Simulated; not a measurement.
Energy ranking of W3N2 structures

These are results of DFT PBE, scalar-relativistic, plane waves, PAW, not measurements. All cells share a 420 eV cutoff and Γ-centred k meshes spaced at most about 0.3 Å⁻¹ (about 0.25 or finer for metals, 2π included). No spin polarisation.

Formation energies are uncorrected and refer to the elements' standard structures at the same level (N₂ as a molecule).

Temperature and zero-point effects are left out. Only the structures computed here compete, so a lower one can exist. These runs have no spin–orbit coupling, which can matter for W.

Invented guesses were relaxed alike, and ends that match in structure were merged. ΔE counts from the first row. Coordination counts N atoms around W (those within 1.25 times the shortest such distance or 1.15 times the sum of covalent radii, 1.27 where that leaves under three; the shortest distance is added where it exceeds 1.18 times the sum of covalent radii; a slash parts the counts of unlike sites). The ends were matched against large subsets of the Crystallography Open Database and the Materials Project, so a missing match doesn't prove that a structure is unreported.

| # | reached from | type and space group | atoms | Å³/atom | coordination | ΔE (meV/atom) | gap on mesh (eV) | in databases |
| --- | --- | --- | --- | --- | --- | --- | --- | --- |
| 1 | A-type sesquioxide type (P-3m1) | P-3m1 (No. 164) | 5 | 15.9 | W 3/6 from 3.6 Å | 0 | 0.00 | no match |
| 2 | tetradymite type (R-3m) | anti-tetradymite, R-3m (No. 166) | 5 | 11.5 | W 3/6 | 47 | 0.00 | no match |
| 3 | random cell | P-62m (No. 189) | 5 | 14.6 | W 2 | 545 | 0.00 | no match |

The lowest: Space group P-3m1 (No. 164), trigonal, a = 3.030 Å, c = 9.991 Å. W on a site of symmetry -3m has 6 W at 2.84 Å and 6 W at 3.03 Å; around W on a site of symmetry 3m lie 3 N at 1.98 Å and 3 W at 2.84 Å; N is surrounded by 3 W at 1.98 Å. Its energy over the elements is +0.07 eV/atom. It can't be a ground state, since the elements alone are lower. An observed structure of this formula, if there is one, may be missing.

```cif
data_structure
_symmetry_space_group_name_H-M 'P-3m1'
_symmetry_Int_Tables_number 164
_cell_length_a 3.0296
_cell_length_b 3.0296
_cell_length_c 9.9907
_cell_angle_alpha 90.000
_cell_angle_beta 90.000
_cell_angle_gamma 120.000
_cell_volume 79.42
loop_
_atom_site_label
_atom_site_type_symbol
_atom_site_symmetry_multiplicity
_atom_site_Wyckoff_symbol
_atom_site_fract_x
_atom_site_fract_y
_atom_site_fract_z
_atom_site_occupancy
W1 W 1 a 0.00000 0.00000 0.00000 1
W2 W 2 d 0.33333 0.66667 0.77635 1
N1 N 2 d 0.33333 0.66667 0.31583 1
```

The second: Space group R-3m (No. 166), trigonal, a = 2.810 Å, c = 25.248 Å. Around W on a site of symmetry -3m lie 6 N at 2.23 Å and 6 W at 2.81 Å; W on a site of symmetry 3m has 3 N at 2.17 Å and 9 W at 2.81–2.97 Å; around N lie 6 W at 2.17–2.23 Å. Counting N atoms around W, the first has W 3/6 from 3.6 Å and the second has W 3/6. Cells relaxed within their symmetry can be saddle points.

```cif
data_structure
_symmetry_space_group_name_H-M 'R-3m:H'
_symmetry_Int_Tables_number 166
_cell_length_a 2.8103
_cell_length_b 2.8103
_cell_length_c 25.2478
_cell_angle_alpha 90.000
_cell_angle_beta 90.000
_cell_angle_gamma 120.000
_cell_volume 172.68
loop_
_atom_site_label
_atom_site_type_symbol
_atom_site_symmetry_multiplicity
_atom_site_Wyckoff_symbol
_atom_site_fract_x
_atom_site_fract_y
_atom_site_fract_z
_atom_site_occupancy
W1 W 3 a 0.00000 0.00000 0.00000 1
W2 W 6 c 0.00000 0.00000 0.21595 1
N1 N 6 c 0.33333 0.66667 0.06035 1
```

Some types were kept out of the candidates beforehand, so the set may lack a known form.
